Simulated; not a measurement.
An input and the part of its output that reports the observables at the nuclei.

The cell is a structure deposited in the COD, relaxed with PBE at fixed cell and then changed (volume scaled by 1.04, ions relaxed).

```yaml
crystal:
  lattice:
    - [2.7796028244, 1.6048044389, 4.9003143165]
    - [-2.7796028244, 1.6048044389, 4.9003143165]
    - [0.0, -3.2096088778, 4.9003143165]
  atoms:
    - { symbol: In, position: [0.357917628, 0.357917628, 0.357917628] }
    - { symbol: In, position: [0.142082372, 0.142082372, 0.142082372] }
    - { symbol: In, position: [0.642082372, 0.642082372, 0.642082372] }
    - { symbol: In, position: [0.857917628, 0.857917628, 0.857917628] }
    - { symbol: O, position: [0.5459193591, 0.9540806409, 0.25] }
    - { symbol: O, position: [0.25, 0.5459193591, 0.9540806409] }
    - { symbol: O, position: [0.9540806409, 0.25, 0.5459193591] }
    - { symbol: O, position: [0.4540806409, 0.0459193591, 0.75] }
    - { symbol: O, position: [0.75, 0.4540806409, 0.0459193591] }
    - { symbol: O, position: [0.0459193591, 0.75, 0.4540806409] }
kpoints:
  mp_grid: { grid: [7, 7, 7] }
scf:
  occupations: { method: fermi_dirac, width: 0.02 }
hamiltonian:
  xc: pbe
  pseudopotentials: { kind: paw }
output:
  forces: true
  stress: true
  populations: true
  efg:
    quadrupole_moments_barn: { In: 0.772, O: -0.02558 }
    contact_densities: true
relax:
  f_tol: 0.02
  max_steps: 60
```

```sh
dft run input.yaml --threads 4 --pin off --max-ram 8192MiB --backend cpu --events-out ev --progress --plain --runs-dir out
```

The run relaxes the ions first, and the block belongs to the relaxed positions.

Of the output, the block on the nuclei alone is shown; the set-up, the SCF iterations, energies, forces and stress are cut. One atom of each set with nearly equal values is shown.

```
--- PAW observables at the nuclei: V_zz in 10²¹ V/m², potentials from the cell's mean, atoms counted from 1 ---
  atom   1  In V_zz =    +4.296549   η = 0.0000   by run symmetry: allowed   C_q = +80.2032 MHz
            electrostatic potential = -7940.857299 V   contact ρ = 1132927.431276 e/Å³
  atom   5  O  V_zz =    -4.655667   η = 0.5392   by run symmetry: allowed   C_q = +2.8796 MHz
            electrostatic potential = -626.958767 V   contact ρ = 2158.252112 e/Å³
```

The relaxation (3 steps) took 11 s of wall time (42 s of CPU time) and 0.66 GiB at its peak, on 4 threads of Arm Neoverse V2 (aarch64; 8 cores open to the job, memory cap 8.0 GiB, no GPU), a shared host with a load of 0.5 a core.

Without spin–orbit coupling (the program notes it for In) the gradients can shift by some per cent, and by up to a factor of two, as the program warns.
